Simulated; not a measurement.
Level of theory: DFT PBE, scalar-relativistic, plane waves, PAW. All cells share a 420 eV cutoff and Γ-centred k meshes spaced about 0.3 Å⁻¹ or finer (0.25 for metals, 2π included). No spin polarisation in the final relaxations.

Temperature and zero-point effects are left out. All come from trial cells, and lower structures may exist.

Question: These unrelaxed guesses for La₂TaF₂ are each relaxed within their symmetry. Order them by the energy at which they end, lowest first.
1.

```xyz
5
Lattice="-2.0500 2.0500 5.8000 2.0500 -2.0500 5.8000 2.0500 2.0500 -5.8000" Properties=species:S:1:pos:R:3 pbc="T T T"
La    0.0000    0.0000    7.3660
La    0.0000    0.0000    4.2340
Ta    0.0000    0.0000    0.0000
F     2.0500    0.0000    2.9000
F     0.0000    2.0500    2.9000
```

2.

```xyz
10
Lattice="4.1000 0.0000 0.0000 0.0000 4.1000 0.0000 0.0000 0.0000 11.5000" Properties=species:S:1:pos:R:3 pbc="T T T"
La    2.0500    0.0000    4.7955
La    0.0000    2.0500    2.3000
La    0.0000    2.0500    6.7045
La    2.0500    0.0000    9.2000
Ta    2.0500    2.0500    0.0000
Ta    0.0000    0.0000    0.0000
F     2.0500    2.0500    3.5650
F     0.0000    0.0000    3.5650
F     2.0500    2.0500    7.9350
F     0.0000    0.0000    7.9350
```

Answer: 2 (ends in P4/nmm, 0 meV/atom), 1 (ends in I4/mmm, 119 meV/atom).

Spin–orbit coupling, which can matter for Ta, is left out. In I4/mmm an odd number of electrons in the primitive cell allows no gap without spin; a larger cell or a magnetic state could open one. A magnetic state wasn't ruled out in cells without spin, among them P4/nmm. With atoms moved at random, P4/nmm (by 117 meV/atom) fell into a lower structure. Without a clear test, and held by symmetry: I4/mmm. Some candidate types were left out of the draw beforehand, so a known form may be missing.

Run times: 4 of the runs behind this (PBE cell relaxation; inputs of 5 to 10 atoms) took 1.8 to 3.5 min of wall time each, on one thread of Arm Neoverse V1. Launch command: `dft run input.yaml --threads 1 --pin off --max-ram 2560MiB --backend cpu --events-out ev --progress --plain --runs-dir out`. The hosts were shared, and the program was a development build.
